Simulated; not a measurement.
A strain series on ZrS2 (fluorite): epitaxial in the plane normal to [111]

Fluorite ZrS2, relaxed with r2SCAN in a PAW code, then strained (epitaxial in the plane normal to [111]; changes of length per length, axes as in the cell below) with the atoms relaxed again within the symmetry that is left. The symmetry is Fm-3m (No. 225, cubic); conventional cell a = 6.257 Å, 20.41 Å³ an atom. Zr is surrounded by 8 S at 2.71 Å; S is surrounded by 4 Zr at 2.71 Å. Spin-unpolarised throughout. Whether this structure exists isn't addressed.

```
Zr S
1.0
     0.00000    3.12836    3.12836
     3.12836    0.00000    3.12836
     3.12836    3.12836    0.00000
Zr S
1 2
Direct
  0.00000 0.00000 0.00000
  0.25000 0.25000 0.25000
  0.75000 0.75000 0.75000
```

Gaps are the least over each mesh (HSE06 6×6×6 when unstrained) and the special points, which keep their unstrained names.

```tsv
strain (%)	free normal strain (%)	gap, HSE06 (eV)	edges, HSE06
-1.39	+2.71	0.591	X → Γ
-1.0	+2.01	0.590	X → Γ
0.0	0.00	0.586	X → Γ
+1.0	-2.07	0.588	X → Γ
```

Between zero and the nearest strains the slope of the HSE06 gap against strain is -0.004 eV per percent for negative and +0.002 for positive strain.

The meshes of the hybrids are coarse, so their gaps aren't converged to the digits shown.

Time and hardware: 4 timed runs behind this (HSE06 single point; inputs of 3 atoms) took 61 s to 5.1 min of wall time each, on 2 to 4 threads of Arm Neoverse N1 or Intel Xeon Platinum 8559C (Emerald Rapids), where recorded. Some hosts were shared, so the times are rough. The program was a development build.
